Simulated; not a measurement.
input.yaml

```yaml
crystal:
  lattice:
    - [12.0, 0.0, 0.0]
    - [0.0, 12.3, 0.0]
    - [0.0, 0.0, 12.6]
  atoms:
    - { symbol: I, position: [0.5, 0.5, 0.395064416] }
    - { symbol: I, position: [0.5, 0.5, 0.604935584] }
hamiltonian:
  xc: lda
  pseudopotentials:
    kind: paw
    paw:
      I: "pseudopotentials/I.paw"
basis:
  ecutwfc: 420
  fft_grid_basis: typed
kpoints:
  mp_grid: { grid: [1, 1, 1], shift: [0, 0, 0] }
magnetization:
  spin_polarized: false
scf:
  occupations: { method: fermi_dirac, width: 0.01 }
```

Output

```
Warning: the record states the generating functional pbe (its physics header spells it `PBE`), which answers neither for hamiltonian.xc's functional nor for the lda family's — results may be inconsistent (PPs are generated against a specific XC)
Engine: dft, aarch64-unknown-linux-gnu
Pseudopotentials: kind: paw
Pseudopotential: I, paw, valence charge 17, recommended cutoff 420 eV (normal) 
Functional definition: SPW92
  exchange = slater_x
  correlation = pw_c
Crystal: 2 atoms, lattice volume = 1859.760 Å³
Basis set: ecut = 420 eV, 36331 PW (Γ)
Bands: 21, of which v1, the nominal top of the filled ones, is band 17 counted from 1 (16 counted from 0)
Symmetry: 8 space group operations
Space group: Pmmm (ITA 47), of the structure as read, at distance tolerance 1.2e-4 Å
k-points: 1
Non-local potential: I, projectors of the file, l = 0: 2, l = 1: 2, l = 2: 2, l = 3: 2
PAW form: soft (Blöchl's): semilocal exchange-correlation on the pseudo side does not see the compensation charge
PAW frozen core: I, regenerated for the run's functional, and the local potential with it (the file was generated under x = pbe(κ = 0.804, μ = 0.2195149727645171), c = pbe(β = 0.06672455060314922))
PAW one-centre angular grid: I, 590 points (default); XC on 64 Gauss nodes
Initial density: superposition of atomic densities (neutral atoms: chi_scale 0, normalization atom), corrected by the library's trained network
Initial wavefunctions: pseudopotential atomic-orbital guess
Functional: x = slater, c = lda
SCF iter   1: F=—  HF=-14710.659518 eV  |F-HF|=—  |Δ(HF+E_count)|=         —  Δρ=9.09e-4  dr2=6.02e-3  ethr=1.77e-3  ⟨swp⟩=11.0  Hψ=138  notcnv=0
SCF iter   2: F=—  HF=-14710.660490 eV  |F-HF|=—  |Δ(HF+E_count)|=   9.72e-4  Δρ=4.01e-4  dr2=1.35e-3  ethr=1.77e-5  ⟨swp⟩=6.0  Hψ=53  notcnv=0
SCF iter   3: F=—  HF=-14710.660884 eV  |F-HF|=—  |Δ(HF+E_count)|=   3.94e-4  Δρ=1.52e-4  dr2=1.06e-3  ethr=3.97e-6  ⟨swp⟩=5.0  Hψ=54  notcnv=0
SCF iter   4: F=—  HF=-14710.660567 eV  |F-HF|=—  |Δ(HF+E_count)|=   3.17e-4  Δρ=3.60e-5  dr2=3.44e-5  ethr=3.13e-6  ⟨swp⟩=4.0  Hψ=47  notcnv=0
SCF iter   5: F=—  HF=-14710.660637 eV  |F-HF|=—  |Δ(HF+E_count)|=   7.05e-5  Δρ=8.25e-6  dr2=7.92e-7  ethr=1.01e-7  ⟨swp⟩=3.0  Hψ=31  notcnv=0
SCF iter   6: F=-14710.660640 eV  HF=-14710.660640 eV  |F-HF|=6.76e-8  |Δ(HF+E_count)|=   3.11e-6  Δρ=1.52e-6  dr2=9.69e-8  ethr=2.94e-10  ⟨swp⟩=3.0  Hψ=59  notcnv=0
SCF 1 converged in 6 iterations: F = -14710.660640 eV  dr2 = 9.69e-8
SCF converged after 6 iterations
Free energy (F): -14710.660640 eV
Harris-Foulkes:  -14710.660640 eV  (|F-HF|=6.76e-8)
Internal energy: -14710.660640 eV  (E = F + TS)
E sigma→0 (E₀):  -14710.660640 eV
Fermi energy:    -4.984228 eV
--- Per-component energies (eV) ---
  E_band       = -1141.929961
  E_kinetic    = 378.710800
  E_local      = -9810.169849  (includes V_loc(G=0)·N_el)
  E_nonlocal   = -172.360691
  E_hartree    = 4776.658331
  E_xc         = -252.561960
  E_vxc        = -254.616557  (∫ρ·V_xc dr)
  E_paw        = -9318.459478  (= ΣΔE_a)
  E_vpaw       = -836.808510  (= ΣTr[D̂ρ^β])
  E_aug_tail   = 0.000116  (compensation charges beyond the density's cutoff)
  E_ewald      = -314.040341
  E_core_change = 1.562430  (= ΣΔE_core)
  E_smearing   = -0.000000  (= −TS)
  E_closure    = 0.000000  (closes the sum)
  Σ components = -14710.660640   (vs F -14710.660640, Δ=0.00e0)
```

Run time: the run behind this (2 atoms in its input) needed 2.2 s (wall time) on 2 threads of Arm Neoverse V1. The host was shared with other jobs. The program was a development build.
